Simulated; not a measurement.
## PdCl₂: frozen-core PAW against all-electron methods

```
Pd Cl
1.0
     0.00000    3.14891    3.14891
     3.14891    0.00000    3.14891
     3.14891    3.14891    0.00000
Pd Cl
1 2
Cartesian
  0.0000 0.0000 0.0000
  1.5745 1.5745 1.5745
  4.7234 4.7234 4.7234
```

Atom numbers follow the list: Pd1, Cl2, Cl3.

The cell was built from the fluorite type and relaxed in the same program, and has space group Fm-3m; it needn't be a known or the stable phase.

Spin polarisation is left out, and whether a magnetic state lies lower isn't shown here.

Levels of theory: DFT, PBE, PAW with the program's default frozen-core files, scalar-relativistic; DFT, PBE, all-electron PAW with datasets made for the crystal, scalar-relativistic; DFT, PBE, all-electron LAPW, scalar-relativistic.

For PAW: a Γ-centred 13×13×13 k mesh, Fermi–Dirac smearing of 0.08 eV, cutoff 420 eV, no spin polarisation. The crystal-made all-electron datasets (AE datasets) take a cutoff of 260 eV at this cell. LAPW targets a basis error of 1 meV/atom. The runs share mesh, smearing and spin set-up. Plane-wave (PAW) pressures include the program's estimate of the Pulay term.

Stress and pressure are positive in compression.

Levels count from the Fermi level.

```
                      quantity     PAW  AE datasets    LAPW
                pressure (GPa)   -0.02        -0.04   -0.04
highest filled level at W (eV)  -0.988       -0.987  -0.987
  lowest empty level at W (eV)   0.302        0.302   0.302
highest filled level at K (eV)  -0.226       -0.226  -0.226
  lowest empty level at K (eV)   0.081        0.081   0.081
highest filled level at X (eV)  -0.943       -0.943  -0.943
  lowest empty level at X (eV)   0.162        0.162   0.162
```

PAW's pressure differs from the LAPW value by +0.02 GPa.

Run times: 3 timed runs behind this (inputs of 3 atoms) needed 22 to 41 s of wall time each, on one thread (processor not recorded). The program was a development build.
